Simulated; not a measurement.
# NiPtF6: from the start to rest, part 2 of 2

The start is NiPtF6, a strained cell with displaced atoms. Where does it settle when we relax the atoms in a fixed cell, and what is it like there?

DFT, PBE, with U_eff = 4.78 eV on Ni d, collinear spin, plane waves, PAW. Relaxing the atoms in a fixed cell. The steps go on from the part before.

**6. Maps of the fields**

Maps in the plane spanned by a and b at height 0.758 along c (axes of the input's cell), one cell: a runs left to right (15 points from zero), b bottom to top (15 points), 124° apart. These are the smooth PAW fields, not the true ones near the nuclei.

Valence density. Ten steps from '0' (0.04 e/Å³) to '9' (13.20 e/Å³), finer at the low end (step k begins (100^(k/10) - 1)/99 of the way up):
```
247752001244321
234310014665311
111000147985200
000000369974100
111001479842000
332101466420012
763101232110136
963000111111379
841000011112699
521001111113688
311123321113564
222356421012333
324688520001223
236998410001233
248985200012222
```

ELF. Ten even steps from '0' (0.01) to '9' (0.85):
```
289996002565210
389850048988410
133100399778400
000001897588200
122003998994000
897104899840016
998102675200289
896000110001797
882000000005974
830001100018978
310146520028987
211689950025541
316889940001113
248659820000134
178789500011122
```

Atoms within 0.2 Å of the plane, in fractions of a and b: F at (0.24, 0.05), F at (0.93, 0.42), F at (0.58, 0.74).

At the density minimum on some short contacts:

```csv
contact,length (Å),minimum at (fraction),density (e/Å³),ELF
F5–Pt8,1.944,0.47,0.894,0.21
Ni1–F2,1.954,deep in a PAW sphere,–,–
```

**7. Results**

This closing draws on all 2 parts.

| quantity | value |
| --- | --- |
| moves | 3 |
| energy gained | 451.1 meV/atom |
| largest move | 0.37 Å (F5) |
| space group (0.01 Å), before / after | P1 / P-1 |
| pressure left in the fixed cell | 9.7 GPa |
| gap (mesh) | 2.21 eV, between the spins |
| least direct gap | 2.34 eV |
| net moment | 2.00 μB per cell |
| largest moment | 1.71 μB on Ni (sphere) |

In the fixed cell the largest move of an atom is 0.37 Å; the energy fell by 451.1 meV per atom. The fixed cell still holds a mean pressure of 9.7 GPa, so it would expand if let free. Within 0.01 Å the space group went from P1 to P-1. The levels show a gap of 2.21 eV, with the least direct gap at 2.34 eV; within 0.7 eV of the edges the states project mainly on Pt d (50 %) and F p (45 %) below and Pt d (52 %) and F p (38 %) above. The run has no spin-orbit coupling, which matters for the gap with elements this heavy. The one magnetic atom, Ni, carries 1.71 μB, and a cell this small cannot hold opposed moments.

Limits of this run: one start, so the state may not be the lowest; gaps of Fe, Co and Ni magnets can come out low on these datasets; the SCF threshold is loose for a stress.

The run behind this (8 atoms in its input) needed 3.3 min on 2 threads (processor not recorded). Launch command: `dft run input.yaml --threads 2 --pin off --max-ram 4096MiB --backend cpu --events-out ev --progress --plain --runs-dir out`. The program was a development build.
